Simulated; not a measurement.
# K2HfF6 at a changed volume — ¹⁷⁷Hf nuclear quadrupole resonance

Cell: a Materials Project structure (computed, not necessarily an observed phase), relaxed with PBE at fixed cell and then changed (volume scaled by 0.96, ions relaxed).

Space group C2/c (No. 15); a = 6.4350, b = 11.1822, c = 6.7387 Å, β = 90.92°.

| site | Wyckoff | site symmetry | x | y | z |
| --- | --- | --- | --- | --- | --- |
| K | 8f | 1 | 0.4833 | 0.8456 | 0.9996 |
| Hf | 4e | 2 | 0.5000 | 0.5523 | 0.7500 |
| F7 | 8f | 1 | 0.5268 | 0.3974 | 0.9500 |
| F11 | 8f | 1 | 0.3052 | 0.2986 | 0.2287 |
| F13 | 8f | 1 | 0.7037 | 0.9896 | 0.7738 |

One atom of each set is listed; the run and its k-mesh use a cell of 18 atoms with edges of 6.45, 6.45, 6.74 Å.

The numbers come from a DFT calculation (PBE, plane waves and PAW, scalar-relativistic, 420 eV cutoff, Γ-centred 4×4×3 k-points, Fermi–Dirac smearing 0.02 eV).

¹⁷⁷Hf: I = 7/2, Q = 3365 mb (year-2017 value). Static lattice, zero field.

(1) At which frequencies do the ¹⁷⁷Hf NQR lines lie?

(2) And for Hf-179 (I = 9/2, Q = 3793 mb) on Hf?

Results:

(1) For I = 7/2 and η = 0 the lines are |C_Q|/14 times 1, 2 and 3; η shifts the lowest up most.

| site | atoms | V_zz (10²¹ V/m²) | C_Q (MHz) | η | line frequencies (MHz) |
| --- | --- | --- | --- | --- | --- |
| Hf | 2 | -21.0 | -1710 | 0.99 | 230.2, 325.7, 327.5 |

(2) C_Q scales with Q to -1928 MHz, with lines at 199.3, 200.5, 292.5, 294.0, 399.8 MHz.

Without spin–orbit coupling the gradients at and beside Hf can be off by some per cent, at some sites by more. At this changed cell the PBE pressure is 6 GPa.

Run time: the run behind this (18 atoms in its input) took 92 s on 4 threads of Intel Xeon at 2.5 GHz (Skylake/Cascade Lake), with a peak memory of 1.1 GiB. Launch command: `dft run input.yaml --threads 4 --pin off --max-ram 8192MiB --backend cpu --events-out ev --progress --plain --runs-dir out`. The host was shared with other jobs. The program was a development build.
